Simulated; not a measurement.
The calculation used DFT PBE, scalar-relativistic, plane waves, PAW. Settings: cutoff 420 eV, Γ-centred meshes spaced at most about 0.3 Å⁻¹, and about 0.25 Å⁻¹ or finer for metals (2π included), Gaussian smearing. No spin polarisation.

Temperature and zero-point effects are left out.

Two relaxed structures of Zr3TiB4:

1.

```
Zr Ti B
1.0
     3.16265    0.00000    0.00000
    -1.58133    2.73894    0.00000
     0.00000    0.00000   12.06045
Zr Ti B
3 1 4
Direct
  0.66667 0.33333 0.00000
  0.66667 0.33333 0.70722
  0.66667 0.33333 0.29278
  0.00000 0.00000 0.50000
  0.00000 0.00000 0.85213
  0.33333 0.66667 0.85187
  0.00000 0.00000 0.14787
  0.33333 0.66667 0.14813
```

2.

```
Zr Ti B
1.0
     3.12442    0.00000    0.00000
    -1.56221    2.70583    0.00000
     0.00000    0.00000   12.25597
Zr Ti B
3 1 4
Direct
  0.00000 0.00000 0.72739
  0.00000 0.00000 0.27261
  0.33333 0.66667 0.50000
  0.00000 0.00000 0.00000
  0.33333 0.66667 0.87027
  0.66667 0.33333 0.86999
  0.33333 0.66667 0.12973
  0.66667 0.33333 0.13001
```

Question: Which placement of the atoms is lower in energy, and by how much?

Answer: Cell 2 is lower, by 21 meV/atom. The two share one framework of sites and differ in which element sits where. Cell 1 has space group P-6m2 (No. 187), 13.1 Å³/atom and no gap on its mesh; cell 2 has space group P-6m2 (No. 187), 13.0 Å³/atom and no gap. Counting B atoms around Ti and Zr (those within 1.25 times the shortest such distance or 1.15 times the sum of covalent radii, 1.27 where that leaves under three; a plus sign parts nearer from farther groups; the shortest distance is added where it exceeds 1.18 times the sum of covalent radii; a slash parts the counts of unlike sites), cell 1 has Zr 6/12, Ti 8+12 from 4.2 Å and cell 2 has Zr 6/8+12 from 4.5 Å, Ti 12. Cell 1 and cell 2 both hold B–B nets. Both come from invented guesses.

The k mesh leaves some 4 meV/atom of noise in the energy of each metallic cell. Cells relaxed within their symmetry can be saddle points.
